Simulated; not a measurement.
One input, then a changed one: YbN (rocksalt type)

First run: DFT, r2SCAN, PAW with the program's default frozen-core files, scalar-relativistic.

Command: `dft run input.yaml --threads 3 --pin off --max-ram 9216MiB --backend cpu --events-out ev --progress --plain --runs-dir out` It took 9.9 s on 3 threads of Intel(R) Xeon(R) 6975P-C (Granite Rapids), with other jobs on the host, peak memory 0.51 GiB.

```yaml
crystal:
  lattice:
    - [0.0, 2.46373, 2.46373]
    - [2.46373, 0.0, 2.46373]
    - [2.46373, 2.46373, 0.0]
  atoms:
    - { symbol: Yb, position: [0.0, 0.0, 0.0] }
    - { symbol: "N", position: [0.5, 0.5, 0.5] }
kpoints:
  mp_grid: { grid: [15, 15, 15] }
scf:
  occupations: { method: fermi_dirac, width: 0.1 }
hamiltonian:
  xc: r2scan
  pseudopotentials: { kind: paw }
output:
  forces: true
  stress: true
  write_density: true
  write_potential: true
  elf: true
  volumetric_format: npy
relax:
  f_tol: 0.005
  max_steps: 40
  cell: {}
```

The start is a guessed cell of a prototype that needn't be stable.

This run: bulk cell relaxed.

It converges in 51 SCF iterations over all geometries at a pressure of -0.01 GPa, ending at 13.58 Å³/atom, cutoff 500 eV.

The input is then changed:

```diff
   occupations: { method: fermi_dirac, width: 0.1 }
+  initial_density: { chi_scale: 0.3 }
 hamiltonian:
   stress: true
-  write_density: true
-  write_potential: true
-  elf: true
-  volumetric_format: npy
 relax:
```

Predict the outcome of the changed run.

It converges in 52 SCF iterations over all geometries at a pressure of -0.01 GPa, ending at 13.58 Å³/atom, cutoff 500 eV, free energy 0.0 meV/atom against the first run's.
